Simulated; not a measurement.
## A C vacancy in 4H-SiC, 95 atoms, charge +2 (k site)

All numbers come from an electronic-structure code (PAW, plane waves, no spin–orbit coupling) at the single k point (¼, ¼, ¼) without its symmetry partners. The atoms were relaxed with PBEsol in a fixed cell; other functionals are single points on those atoms unless said otherwise. The valence top and gap of the host come from its small cell on a dense mesh, with the band extrema sought between the mesh points, lined up by the mean potential, PBEsol gap 2.12 eV, r²SCAN gap 2.60 eV. The charge correction uses an assumed dielectric constant of 9.7.

Cell: a = 9.234 Å, b = 10.663 Å, c = 10.076 Å, α = 90.00°, β = 90.00°, γ = 90.00°.

Nearest atoms after relaxation, from the placed atom (for vacancies from the middle of the vacant sites): Si at 1.99 Å, Si at 1.99 Å, Si at 1.99 Å, Si at 2.05 Å, C at 3.06 Å, C at 3.06 Å, C at 3.06 Å, C at 3.06 Å.

Chemical potentials μ are those of reference phases of the elements at zero temperature by the same functional (the usual solids, diamond for C, grey Sn, and the molecules H2, N2, O2, F2, Cl2, Br2 and S8).

```
functional  E(defect) − E(host) − Σ nμ + q·E_VBM (eV)  monopole (eV)  alignment (eV)  formation energy at E_F = VBM (eV)  moment (μB)              wall time, shared host
    PBEsol                                       1.66           0.84           -0.32                                2.18          0.0  7.6 s on NVIDIA GB300 (relaxation)
```

**Question.** Estimate the formation energy and moment that r²SCAN gives on these atoms.

**Answer.** 2.44 eV at E_F = VBM (1.91 eV before the monopole term 0.84 eV and the alignment -0.31 eV), moment 0.0 μB.

r²SCAN one-electron levels near the gap (the ten most localised at most), from the host's valence top, not corrected for the charge's images:

```
level (eV)  spin  filling  atoms sharing it  element of the atom with most weight
     -0.16    up     1.00              61.3                                spread
     -0.16  down     1.00              61.3                                spread
      2.13    up     0.00              13.0                                    Si
      2.13  down     0.00              13.0                                    Si
      2.24    up     0.00              10.8                                    Si
      2.24  down     0.00              10.8                                    Si
      2.32    up     0.00              12.7                                    Si
      2.32  down     0.00              12.7                                    Si
```

All elements are taken at their own reference at once; growth conditions shift these energies, within the limits that competing phases set.

One k point and a cell of this size can leave errors of several tenths of an eV in such numbers.
